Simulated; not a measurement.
Level of theory: DFT PBE, scalar-relativistic, plane waves, PAW. Cutoff 420 eV, Γ-centred meshes of about 0.25 Å⁻¹ or finer for metals and 0.3 Å⁻¹ for insulators (2π included), Gaussian smearing. No spin polarisation.

All energies are static (0 K, no zero-point motion).

Compare these two cells of Al4B3P, each relaxed at this level.

1.

```
Al B P
1.0
     3.50934    0.00000    0.00000
    -1.75467    3.03917    0.00000
     0.00000    0.00000    9.60931
Al B P
4 3 1
Direct
  0.66667 0.33333 0.33550
  0.66667 0.33333 0.87399
  0.33333 0.66667 0.66450
  0.33333 0.66667 0.12601
  0.00000 0.00000 0.00000
  0.00000 0.00000 0.81937
  0.00000 0.00000 0.18063
  0.00000 0.00000 0.50000
```

2.

```
Al B P
1.0
     3.03919    0.00000    0.00000
    -1.51959    2.63201    0.00000
     0.00000    0.00000   23.82287
Al B P
8 6 2
Direct
  0.66667 0.33333 0.36032
  0.00000 0.00000 0.79239
  0.00000 0.00000 0.20761
  0.00000 0.00000 0.93064
  0.00000 0.00000 0.06936
  0.33333 0.66667 0.63968
  0.33333 0.66667 0.45358
  0.66667 0.33333 0.54642
  0.66667 0.33333 0.86303
  0.33333 0.66667 0.86045
  0.33333 0.66667 0.13697
  0.66667 0.33333 0.13956
  0.33333 0.66667 0.99934
  0.66667 0.33333 0.00066
  0.33333 0.66667 0.28180
  0.66667 0.33333 0.71820
```

Question: Which form is favoured at zero pressure, and by what margin per atom?

Answer: Cell 2 is lower, by 97 meV/atom. Cell 1 has space group P-3m1 (No. 164), 12.8 Å³/atom and no gap on its mesh; cell 2 has space group P-3m1 (No. 164), 11.9 Å³/atom and no gap. Counting B or P atoms around Al (for each partner element, those within 1.25 times its shortest distance or 1.15 times the sum of covalent radii, where it is the nearest in units of that sum or under 1.3; a plus sign parts groups by distance over the sum of covalent radii; the shortest distance is added where it exceeds 1.18 times the sum of covalent radii; a slash parts the counts of unlike sites), cell 1 has Al 6 and cell 2 has Al 3/1+6 from 4.1 Å/9/12. Cell 1 holds B–B units of three or more atoms (shortest 1.74 Å); cell 2 holds B–B nets (shortest 1.75 Å). The denser one is the lower, and pressure would at first widen the difference. In cell 1, Al on its first site is surrounded by 3 B at 2.51 Å, 3 P at 2.57 Å and 3 Al at 2.86 Å; B on a site of symmetry -3m has 2 B at 1.74 Å and 6 Al at 2.36 Å; around P lie 6 Al at 2.57 Å; 2 more sites not described. In cell 2, Al on its first site has 3 P at 2.56 Å, 3 Al at 2.83 Å and 6 Al at 3.04 Å; around B on its first site lie 3 B at 1.76 Å and 6 Al at 2.38–2.43 Å; around P lie 6 Al at 2.49–2.56 Å; 5 more sites not described. Both come from trial cells of a structure search.

With atoms moved at random, cell 1 (by 68 meV/atom) fell into a lower structure and cell 2 came back.

Wall-clock times, where recorded: PBE cell relaxation (2 runs, 8 to 16 atoms), 59 s to 2.1 min each on one thread; PBE phonon run, 7.1 min on 3 threads. They ran on Arm Neoverse V1. Launch command of the longest: `dft run input.yaml --threads 3 --pin off --max-ram 7680MiB --backend cpu --events-out ev --progress --plain --runs-dir out`. This isn't a like-for-like benchmark. The hosts were shared, so the times are rough. The program was a development build.
